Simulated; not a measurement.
**Structure optimisation: arsenic, A15**

Level of theory: DFT, PBE, plane waves (420 eV) with PAW, scalar-relativistic.

k-point mesh 5×5×5, Fermi-Dirac smearing 0.1 eV, no spin polarisation. Cell and atoms relax.

Starting structure:

```yaml
crystal:
  lattice:
    - [5.2705306221, 0.0, 0.0]
    - [0.0, 5.2705306221, 0.0]
    - [0.0, 0.0, 5.2705306221]
  atoms:
    - { symbol: As, position: [0.0, 0.0, 0.0] }
    - { symbol: As, position: [0.5, 0.5, 0.5] }
    - { symbol: As, position: [0.25, 0.0, 0.5] }
    - { symbol: As, position: [0.75, 0.0, 0.5] }
    - { symbol: As, position: [0.5, 0.25, 0.0] }
    - { symbol: As, position: [0.5, 0.75, 0.0] }
    - { symbol: As, position: [0.0, 0.5, 0.25] }
    - { symbol: As, position: [0.0, 0.5, 0.75] }
hamiltonian:
  xc: pbe
  pseudopotentials:
    kind: paw
    paw:
      As: "pseudopotentials/As.paw"
basis:
  ecutwfc: 420
  fft_grid_basis: typed
kpoints:
  mp_grid: { grid: [5, 5, 5], shift: [0, 0, 0] }
magnetization:
  spin_polarized: false
scf:
  occupations: { method: fermi_dirac, width: 0.1 }
relax:
  max_steps: 60
  f_tol: 0.01
  cell: {}
```

Q: What cell does the relaxation end in?

A: Pm-3n with a = 5.399 Å; 19.68 Å³ per atom against 18.30 at the start (7.5 %).

Q: How much energy does the relaxation gain?

A: 26.3 meV per atom.

The PBE relaxation behind this (8 atoms in its input) took 25 s on 2 threads (processor not recorded). The program was a development build.
